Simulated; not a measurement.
# Ni, dhcp: geometry optimisation

These are results of DFT, PBE, plane waves (420 eV) with PAW, scalar-relativistic, not measurements.

k-point mesh 14×14×4, Fermi-Dirac smearing 0.05 eV, starting moments 0.80 ×2, -0.80 ×2 μB. Cell and atoms relax.

Starting structure:

```yaml
crystal:
  lattice:
    - [2.491755966, 0.0, 0.0]
    - [-1.245877983, 2.1579239666, 0.0]
    - [0.0, 0.0, 8.138074985]
  atoms:
    - { symbol: Ni, position: [0.0, 0.0, 0.0], spin: 0.8 }
    - { symbol: Ni, position: [0.0, 0.0, 0.5], spin: 0.8 }
    - { symbol: Ni, position: [0.3333333333, 0.6666666667, 0.25], spin: -0.8 }
    - { symbol: Ni, position: [0.6666666667, 0.3333333333, 0.75], spin: -0.8 }
hamiltonian:
  xc: pbe
  pseudopotentials:
    kind: paw
    paw:
      Ni: "pseudopotentials/Ni.paw"
basis:
  ecutwfc: 420
  fft_grid_basis: typed
kpoints:
  mp_grid: { grid: [14, 14, 4], shift: [0, 0, 0] }
magnetization:
  spin_polarized: true
scf:
  occupations: { method: fermi_dirac, width: 0.05 }
relax:
  max_steps: 60
  f_tol: 0.01
  cell: {}
```

Task: The pressure at the start is -0.5 GPa. By how much does the volume change?

Result: From 10.94 to 10.91 Å³ per atom, -0.3 %. The final cell has a = 2.487 Å, c = 8.144 Å (c/a = 3.274).

Task: How much energy does the relaxation gain?

Result: 0.1 meV per atom.

Task: Which magnetic state does it end in?

Result: ferromagnetic, net 0.64 μB per atom; moments -0.69 ×2, -0.68 ×2 μB.

Time and hardware: the PBE relaxation behind this (4 atoms in its input) took 2.3 min (wall time) on one thread of Intel Xeon Platinum 8259CL (Skylake/Cascade Lake). The command was `dft run input.yaml --threads 1 --pin off --max-ram 3584MiB --backend cpu --events-out ev --progress --plain --runs-dir out`. The host was shared, so the time is rough. The program was a development build.
